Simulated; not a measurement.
LuBi (zincblende), relaxed with r2SCAN in a plane-wave code. The symmetry is F-43m (No. 216, cubic); conventional cell a = 6.925 Å, 41.51 Å³ an atom. Lu has 4 Bi at 3.00 Å; Bi has 4 Lu at 3.00 Å.

The axes x, y and z are those of this cell:
```xyz
2
Lattice="0.0000 3.4624 3.4624 3.4624 0.0000 3.4624 3.4624 3.4624 0.0000" Properties=species:S:1:pos:R:3 pbc="T T T"
Lu    0.0000    0.0000    0.0000
Bi    1.7312    1.7312    1.7312
```

Unstrained: r2SCAN gives a direct gap of 1.814 eV at X. The HSE06 gap is direct at X: 2.138 eV. Meshes: r2SCAN 6×6×6, HSE06 4×4×4. Strains are changes of length per length, and xy shears are angles. After each strain the atoms were relaxed again with r2SCAN within the symmetry that the strain leaves, so tilts or polar shifts that break it weren't tested; points keep the names that they have in the unstrained zone. No spin polarisation and no zero-point or thermal motion; the cell was built from a prototype and may be hypothetical.

Task: Estimate what xy shear, engineering strain (angle) +2.42 % does to the gap.

Result: r2SCAN: the gap goes from 1.814 to 1.721 eV (-0.093 eV). The r2SCAN energy rises by 0.6 meV an atom.

Task: Apply biaxial +5.07 % in x and y, z held. How far does the gap move, against the unstrained cell?

Result: r2SCAN: the gap goes from 1.814 to 1.777 eV (-0.037 eV). HSE06: the gap goes from 2.138 to 2.035 eV (-0.103 eV); it turns from direct (X) to indirect (X → Γ). The r2SCAN energy rises by 48.6 meV an atom.

Task: One strain changed the r2SCAN stress by xx -2.00, yy -2.00, zz -2.00 GPa (compression positive) and the gap by +0.052 eV (r2SCAN), +0.046 eV (HSE06). Which kind of strain was it, and roughly how large?

Result: Isotropic +1.98 % on every length. The pattern of the stress gives the kind; the size needs the stiffness, so it is an estimate.

Spin-orbit coupling is left out; in compounds of Pb, Bi, Tl or Hg it can lower a gap by up to about 1 eV, split its edges or invert the bands.

The meshes of the hybrids are coarse, so their gaps aren't converged to the digits shown.

Wall-clock times with 2 atoms in the input: r2SCAN single point (4 runs), 7.3 to 15 s each; HSE06 single point (3 runs), 90 s to 1.7 min each. They ran on 2 to 4 threads (processor not recorded). Launch command of the longest: `dft run input.yaml --threads 4 --pin off --max-ram 3686MiB --backend cpu --events-out ev --progress --plain --runs-dir out`. This isn't a like-for-like benchmark. The program was a development build.
